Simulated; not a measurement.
Level of theory: DFT PBE, scalar-relativistic, plane waves, PAW. The screen uses 420 eV, coarse Γ-centred meshes (up to 0.6 Å⁻¹ on the start cell), Gaussian smearing of 0.2 eV, tolerances of 0.08 eV/Å and 0.8 GPa and 16 steps at most, with the symmetry of each start kept. No spin polarisation. Energies are free energies per atom, good to about 0.1 eV/atom between metallic cells, end volumes are rough, and groups of ends are read at 0.1 Å.

Four unrelaxed guesses for LaHfO:

A.

Space group Pmmn:1 (No. 59). a = 4.031 Å, b = 4.066 Å, c = 6.249 Å, α = 90.00°, β = 90.00°, γ = 90.00°
```tsv
atom	site	symmetry	x	y	z
La	2b	mm2	0.0000	0.5000	0.6050
Hf	2a	mm2	0.5000	0.5000	0.9490
O	2a	mm2	0.5000	0.5000	0.3730
```

B.

Space group P-6m2 (No. 187). a = 4.556 Å, b = 4.556 Å, c = 7.030 Å, α = 90.00°, β = 90.00°, γ = 120.00°
```tsv
atom	site	symmetry	x	y	z
La	1e	-6m2	0.6667	0.3333	0.0000
La	1c	-6m2	0.3333	0.6667	0.0000
Hf	2i	3m.	0.6667	0.3333	0.6518
O	2g	3m.	0.0000	0.0000	0.2656
```

C.

Space group P-3m1 (No. 164). a = 3.700 Å, b = 3.700 Å, c = 9.570 Å, α = 90.00°, β = 90.00°, γ = 120.00°
```json
{"atom": "La", "site": "2d", "symmetry": "3m.", "x": "0.3333", "y": "0.6667", "z": "0.3350"}
{"atom": "Hf", "site": "2d", "symmetry": "3m.", "x": "0.3333", "y": "0.6667", "z": "0.8800"}
{"atom": "O", "site": "2d", "symmetry": "3m.", "x": "0.6667", "y": "0.3333", "z": "0.4080"}
```

D.

Space group P4mm (No. 99). a = 3.389 Å, b = 3.389 Å, c = 5.775 Å, α = 90.00°, β = 90.00°, γ = 90.00°
| atom | site | symmetry | x | y | z |
| --- | --- | --- | --- | --- | --- |
| La | 1b | 4mm | 0.5000 | 0.5000 | 0.8283 |
| Hf | 1a | 4mm | 0.0000 | 0.0000 | 0.6351 |
| O | 1a | 4mm | 0.0000 | 0.0000 | 0.9169 |

**Question.** Which guess ends lowest, and in what structure?

**Answer.** D: its symmetry rises from P4mm to P4/mmm. La has 4 O at 2.62 Å, 8 Hf at 3.39 Å, 4 La at 3.71 Å and 2 La at 4.30 Å; Hf has 2 O at 2.15 Å, 8 La at 3.39 Å and 4 Hf at 3.71 Å; O is surrounded by 2 Hf at 2.15 Å and 4 La at 2.62 Å.

```tsv
guess	start group	E start (eV/atom)	end group	E end (eV/atom)	V start (Å³/atom)	V end (Å³/atom)
A	Pmmn	1.62	Pmmn	0.21	17.1	22.5
B	P-6m2	2.90	P-6m2	2.19	21.1	24.8
C	P-3m1	0.87	P-3m1	0.31	18.9	24.1
D	P4mm	2.71	P4/mmm	0.00	22.1	19.7
```

Energies count from the lowest end of the screen.

Spin–orbit coupling, which can matter for Hf, is left out. Some candidate types were left out of the draw beforehand, so a known form may be missing.

Time and hardware: 4 of the runs behind this (PBE cell relaxation; inputs of 3 to 6 atoms) took 63 s to 2 min of wall time each, on one thread of Intel Xeon Platinum 8259CL (Skylake/Cascade Lake). Launch command: `dft run input.yaml --threads 1 --pin off --max-ram 2560MiB --backend cpu --events-out ev --progress --plain --runs-dir out`. The hosts were shared with other jobs. The program was a development build.
